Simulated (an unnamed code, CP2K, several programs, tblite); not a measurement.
Energy against volume for AlGaN2, ordered on the zincblende lattice (P-4m2) with 4 atoms a cell, at fixed shape and fractional coordinates, computed by several methods (PBE and r2SCAN, where shown, with plane waves in the unnamed code); the cell shown is that of r2SCAN. With free coordinates or axes held, a curve is too stiff, and on another method's shape its minimum isn't the method's own volume. It is tetragonal, P-4m2 (No. 115); conventional cell a = 3.138 Å, c = 4.423 Å, 10.89 Å³ an atom. Al is surrounded by 4 N at 1.89 Å; N is surrounded by 2 Al at 1.89 Å and 2 Ga at 1.95 Å; Ga is surrounded by 4 N at 1.95 Å. Note: simulated data, non-magnetic, for a generated structure that need not be the stable one. Energies count from each curve's lowest point; fits are third-order Birch-Murnaghan.

```
Al N Ga
1.0
     3.13847    0.00000    0.00000
     0.00000    3.13847    0.00000
     0.00000    0.00000    4.42272
Al N Ga
1 2 1
Cartesian
  0.0000 0.0000 0.0000
  0.0000 1.5692 1.0574
  1.5692 0.0000 3.3653
  1.5692 1.5692 2.2114
```

PBE/SZV (CP2K), on the shape of the cell shown:
```
V (Å³/atom)  E (meV/atom)
      9.584        294.76
     10.237        127.65
     10.891         35.81
     11.544          0.00
     12.198          6.03
```
V₀ = 11.76 Å³ an atom and B₀ = 167 GPa.

PBE, on the shape of its own relaxed cell:

| V (Å³/atom) | E (meV/atom) |
| --- | --- |
| 10.528 | 25.63 |
| 10.864 | 6.07 |
| 11.200 | 0.00 |
| 11.536 | 5.44 |
| 11.872 | 20.75 |

V₀ = 11.20 Å³ an atom and B₀ = 183 GPa.

Q: PBE/DZVP (CP2K), on the shape of the cell shown, gives

| V (Å³/atom) | E (meV/atom) |
| --- | --- |
| 9.584 | 180.13 |
| 10.237 | 57.54 |
| 10.891 | 3.40 |
| 11.544 | 0.00 |
| 12.198 | 34.27 |

What equilibrium volume and bulk modulus follow?

A: V₀ = 11.26 Å³ an atom and B₀ = 180 GPa.

GFN2-xTB (tblite), on the shape of the cell shown, as a cluster of 72 atoms at the zone centre:
```
V (Å³/atom)  E (meV/atom)
      9.584         40.56
     10.237          0.00
     10.891          4.94
     11.544         41.34
     12.198         99.15
```
V₀ = 10.47 Å³ an atom and B₀ = 155 GPa.

GFN1-xTB (tblite), on the shape of the cell shown, as a cluster of 72 atoms at the zone centre:
```tsv
V (Å³/atom)	E (meV/atom)
9.584	371.01
10.237	198.59
10.891	90.01
11.544	27.87
12.198	0.00
```
The lowest point is an end point, so the minimum isn't bracketed.

Wall-clock times: PBE single point in the unnamed code (5 runs, 4 atoms), 1.4 to 1.6 s each on 2 threads. They ran on Arm Neoverse V2. Each time covers all that its run computed. The hosts were shared, and the unnamed code was a development build.
